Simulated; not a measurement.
## Yb₂TiZnC₂: phonons across the zone

Level of theory: DFT PBE, scalar-relativistic, plane waves, PAW. Settings: 420 eV plane-wave cutoff, Γ-centred 12×12×4 mesh, Gaussian smearing of 0.10 eV. No spin polarisation. Phonons by linear response, acoustic sum rule imposed.

Relaxed structure:
```yaml
crystal:
  lattice:
    - [3.27561, 0.00000, 0.00000]
    - [-1.63781, 2.83676, 0.00000]
    - [0.00000, 0.00000, 10.51934]
  atoms:
    - { symbol: Yb, position: [0.33333, 0.66667, 0.24885] }
    - { symbol: Yb, position: [0.66667, 0.33333, 0.75115] }
    - { symbol: Ti, position: [0.00000, 0.00000, 0.50000] }
    - { symbol: Zn, position: [0.00000, 0.00000, 0.00000] }
    - { symbol: C, position: [0.33333, 0.66667, 0.61665] }
    - { symbol: C, position: [0.66667, 0.33333, 0.38335] }
```

The cell was found from a structure generator's guess, not taken from experiment. In a metal, frequencies and elastic constants depend on the k mesh and the smearing, soft modes and shear constants most. The q mesh is coarse, so values between its points are rough. The open f shell has no Hubbard U here.

Force constants from linear response on a 3×3×1 q mesh.

(1) Is the structure dynamically stable on this mesh?

(2) Give the frequencies (cm⁻¹; i marks imaginary ones) at the irreducible q points, in fractions of the reciprocal vectors.

Results:

(1) No: at q = (0.000, 0.333, 0.000) a mode is imaginary, 29i cm⁻¹.

(2)
```
                q  star                                                              frequencies
0.000 0.000 0.000     1            0 0 0 61 61 73 73 112 116 149 149 255 255 272 430 430 434 537
0.000 0.333 0.000     6      29i 32 80 86 89 103 110 127 131 172 232 278 363 400 426 456 498 531
0.333 0.333 0.000     2  16i 16i 104 111 111 123 123 124 130 238 238 273 418 418 445 472 472 525
```

Cost: the PBE phonon run behind this took 46 min of wall time on 3 threads of Arm Neoverse N1, with a peak memory of 4.1 GiB. Launch command: `dft run input.yaml --threads 3 --pin off --max-ram 7680MiB --backend cpu --events-out ev --progress --plain --runs-dir out`. The host was shared, so the time is rough. The program was a development build.
